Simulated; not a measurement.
An input:

```yaml
crystal:
  lattice:
    - [-1.6051658245, 1.6051658245, 1.6051658245]
    - [1.6051658245, -1.6051658245, 1.6051658245]
    - [1.6051658245, 1.6051658245, -1.6051658245]
  atoms:
    - { symbol: Ga, position: [0.0, 0.0, 0.0] }
hamiltonian:
  xc: pbesol
  pseudopotentials:
    kind: paw
    paw:
      Ga: "pseudopotentials/Ga.paw"
basis:
  ecutwfc: 420
  fft_grid_basis: typed
kpoints:
  mp_grid: { grid: [15, 15, 15], shift: [0, 0, 0] }
magnetization:
  spin_polarized: false
scf:
  occupations: { method: fermi_dirac, width: 0.1 }
  lower_state_search: "off"
output:
  stress: true
```

Output

```
Warning: the record states the generating functional pbe (its physics header spells it `PBE`), which answers neither for hamiltonian.xc's functional nor for the pbesol family's — results may be inconsistent (PPs are generated against a specific XC)
Engine: dft, aarch64-unknown-linux-gnu
Pseudopotentials: kind: paw
Pseudopotential: Ga, paw, valence charge 13, recommended cutoff 420 eV (normal) 
Functional definition: PBEsol
  exchange = pbesol_x
  correlation = pbesol_c
Crystal: 1 atoms, lattice volume = 16.543 Å³
Basis set: ecut = 420 eV, 321 PW (Γ)
Bands: 11, of which v1, the nominal top of the filled ones, is band 7 counted from 1 (6 counted from 0)
Symmetry: 48 space group operations
Space group: Im-3m (ITA 229), of the structure as read, at distance tolerance 2.5e-5 Å
k-points: 120 of 3375
Non-local potential: Ga, projectors of the file, l = 0: 2, l = 1: 2, l = 2: 3, l = 3: 1
PAW form: soft (Blöchl's): semilocal exchange-correlation on the pseudo side does not see the compensation charge
PAW frozen core: Ga, regenerated for the run's functional, and the local potential with it (the file was generated under x = pbe(κ = 0.804, μ = 0.2195149727645171), c = pbe(β = 0.06672455060314922))
PAW one-centre angular grid: Ga, 590 points (default); XC on 64 Gauss nodes
Initial density: superposition of atomic densities (neutral atoms: chi_scale 0, normalization atom), corrected by the library's trained network
Initial wavefunctions: pseudopotential atomic-orbital guess
Functional: x = pbesol(κ = 0.804, μ = 0.12345679012345678), c = pbesol(β = 0.046)
SCF iter   1: F=—  HF=-3743.145520 eV  |F-HF|=—  |Δ(HF+E_count)|=         —  Δρ=1.63e-3  dr2=2.12e-4  ethr=1.77e-3  ⟨swp⟩=5.0  Hψ=7709  notcnv=0
SCF iter   2: F=—  HF=-3743.145077 eV  |F-HF|=—  |Δ(HF+E_count)|=   4.42e-4  Δρ=4.41e-4  dr2=1.03e-5  ethr=1.63e-6  ⟨swp⟩=2.0  Hψ=3025  notcnv=0
SCF iter   3: F=—  HF=-3743.145089 eV  |F-HF|=—  |Δ(HF+E_count)|=   1.20e-5  Δρ=2.11e-4  dr2=2.07e-6  ethr=7.89e-8  ⟨swp⟩=1.0  Hψ=1286  notcnv=0
iter 4 did not close the SCF: its close was put off for the readings that it lacked (scf_convergence_deferred on its scf_iter line)
SCF iter   4: F=-3743.145094 eV  HF=-3743.145094 eV  |F-HF|=6.26e-8  |Δ(HF+E_count)|=   4.87e-6  Δρ=2.65e-5  dr2=4.70e-8  ethr=1.60e-8  ⟨swp⟩=2.5  Hψ=1745  notcnv=0
iter 5 did not close the SCF: its close was put off for the readings that it lacked (scf_convergence_deferred on its scf_iter line)
SCF iter   5: F=-3743.145094 eV  HF=-3743.145094 eV  |F-HF|=1.80e-8  |Δ(HF+E_count)|=   1.53e-8  Δρ=1.25e-5  dr2=1.30e-8  ethr=3.61e-10  ⟨swp⟩=2.0  Hψ=2063  notcnv=0
SCF iter   6: F=-3743.145094 eV  HF=-3743.145094 eV  |F-HF|=1.07e-9  |Δ(HF+E_count)|=   6.05e-9  Δρ=2.96e-6  dr2=7.30e-10  ethr=1.00e-10  ⟨swp⟩=2.0  Hψ=4269  notcnv=0
SCF 1 converged in 6 iterations: F = -3743.145094 eV  dr2 = 7.30e-10
SCF converged after 6 iterations
Free energy (F): -3743.145094 eV
Harris-Foulkes:  -3743.145094 eV  (|F-HF|=1.07e-9)
Internal energy: -3743.132475 eV  (E = F + TS)
E sigma→0 (E₀):  -3743.138785 eV
Entropy (-TS):   -0.012618 eV (-12.618 meV/atom)
Fermi energy:    11.470774 eV
--- Per-component energies (eV) ---
  E_band       = -14.484566
  E_kinetic    = 116.252951
  E_local      = -1687.676294  (includes V_loc(G=0)·N_el)
  E_nonlocal   = 423.294582
  E_hartree    = 799.083790
  E_xc         = -69.783097
  E_vxc        = -59.532724  (∫ρ·V_xc dr)
  E_paw        = -1945.836189  (= ΣΔE_a)
  E_vpaw       = -404.989011  (= ΣTr[D̂ρ^β])
  E_aug_tail   = -0.000111  (compensation charges beyond the density's cutoff)
  E_ewald      = -1379.331086
  E_core_change = 0.862978  (= ΣΔE_core)
  E_smearing   = -0.012618  (= −TS)
  E_closure    = 0.000000  (closes the sum)
  Σ components = -3743.145094   (vs F -3743.145094, Δ=0.00e0)
--- Stress (GPa, compression-positive) ---
        5.914553       0.000000      -0.000000
        0.000000       5.914553       0.000000
       -0.000000      -0.000000       5.914553
  P = ⅓ Tr σ = 5.9146 GPa (59.146 kbar)
```

Run time: the PBEsol equation of state behind this took 0.82 s of wall time on 2 threads (processor not recorded). The program was a development build.
